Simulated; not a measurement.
This guess for Al5BN6 is about to be relaxed.

```
Al B N
1.0
     3.26395    0.00000    0.00000
    -1.63198    2.82667    0.00000
     0.00000    0.00000   15.99004
Al B N
5 1 6
Direct
  0.33333 0.66667 0.33333
  0.00000 0.00000 0.50000
  0.66667 0.33333 0.66667
  0.33333 0.66667 0.83333
  0.66667 0.33333 0.16667
  0.00000 0.00000 0.00000
  0.66667 0.33333 0.41667
  0.33333 0.66667 0.58333
  0.00000 0.00000 0.75000
  0.66667 0.33333 0.91667
  0.33333 0.66667 0.08333
  0.00000 0.00000 0.25000
```

Theory: DFT PBE, scalar-relativistic, plane waves, PAW. Cutoff 420 eV, Gaussian smearing, Γ-centred meshes. Cell and atoms relax first on a coarse mesh and then on a converged one. In between, the cell is made exact in the group found at 0.06 Å. The steps can't lower the symmetry of their start. No spin polarisation in the relaxation; trial moments died out in a coarse test.

A guess keeps its type if space group and coordination stay and the shape of the cell changes little (axis ratios within about 15 %, angles within 6°); the volume may change.

Task: Will the relaxed cell still be of the starting type?

Result: It keeps its type. The symmetry stays P-3m1 (No. 164). The volume per atom shrinks by 35.5 %, from 12.3 to 7.9 Å³. The shortest distance goes from 2.31 Å (Al–N and B–N) to 1.91 Å (B–N). The ratio c/a of the conventional cell changes by a factor of 1.00. Counting neighbours within 15 % of an atom's shortest distance, the start has Al 6, B 6, N 6 and the end Al 6, B 6, N 6.

Formation energies are uncorrected and refer to the elements' standard structures at the same level (N₂ as a molecule).

Task: At what energy does it end?

Result: −0.807 eV/atom.

The last run used a 12×12×2 mesh (in the run's order of axes) for its 12-atom cell and Gaussian smearing of 0.02 eV. Symmetry constrained the relaxation, so the result can be a saddle point. Another cell of Al5BN6 relaxed alike, in P-6m2, lies 100 meV/atom lower, so this cell isn't the stable form at this level.

Wall-clock times with 12 atoms in the input, where recorded: PBE single point (2 runs), 2.6 to 12 s each; PBE cell relaxation (4 runs), 8.2 s to 2 min each. They ran on one thread of Intel Xeon Platinum 8259CL (Skylake/Cascade Lake). Launch command: `dft run input.yaml --threads 1 --pin off --max-ram 2560MiB --backend cpu --events-out ev --progress --plain --runs-dir out`. Each time covers all that its run computed. The hosts were shared, and the program was a development build.
